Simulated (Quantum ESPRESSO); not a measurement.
Runs of Quantum ESPRESSO 7.5 on TiS. The structure is hexagonal, space group P-6m2 (No. 187). Conventional cell: a = 3.609 Å, b = 3.609 Å, c = 3.522 Å, α = 90.00°, β = 90.00°, γ = 120.00°. Ti (site symmetry -6m2) is surrounded by 6 S at 2.73 Å. Around S (site symmetry -6m2) lie 6 Ti at 2.73 Å. The cell comes from a database or a generator and needn't be the stable form of this composition.

| level | form of the LDA correlation | gap on the mesh (eV) | pressure (GPa) | moment (μB) |
| --- | --- | --- | --- | --- |
| revPBE+U | - | none | (a) | 2.00 |
| PBE+U | - | none | (b) | 2.00 |
| PBEsol+U | - | none | -3.9 | 2.00 |
| RPBE+U | - | none | 1.9 | 2.00 |
| PW91+U | - | none | -0.4 | 2.00 |
| LDA+U | PZ81 | none | -6.2 | 2.00 |

Alike in all rows: task single point; potentials or basis PseudoDojo 0.4.1 SR PBE standard; spin collinear, ferromagnetic start; Ti d U = 7 eV; cell as given; k mesh 6 × 6 × 5; cutoff (eV) 1143; smearing gaussian 0.05 eV.

Task: Fill in the values left out.

Result: (a) 1.3; (b) -0.5.

Caveats: the potentials were made for another functional, which shifts forces and pressure (some runs).

A gap of «none» marks a metal or a gap under the smearing width.

Wall-clock times with 2 atoms in the input: PW91+U single point, 22 s; RPBE+U single point, 23 s; PBEsol+U single point, 25 s; revPBE+U single point, 26 s; PBE+U single point, 26 s; LDA+U single point, 27 s. They ran on 2 MPI ranks of Arm Neoverse V2. This isn't a like-for-like benchmark. The hosts were shared with other jobs.
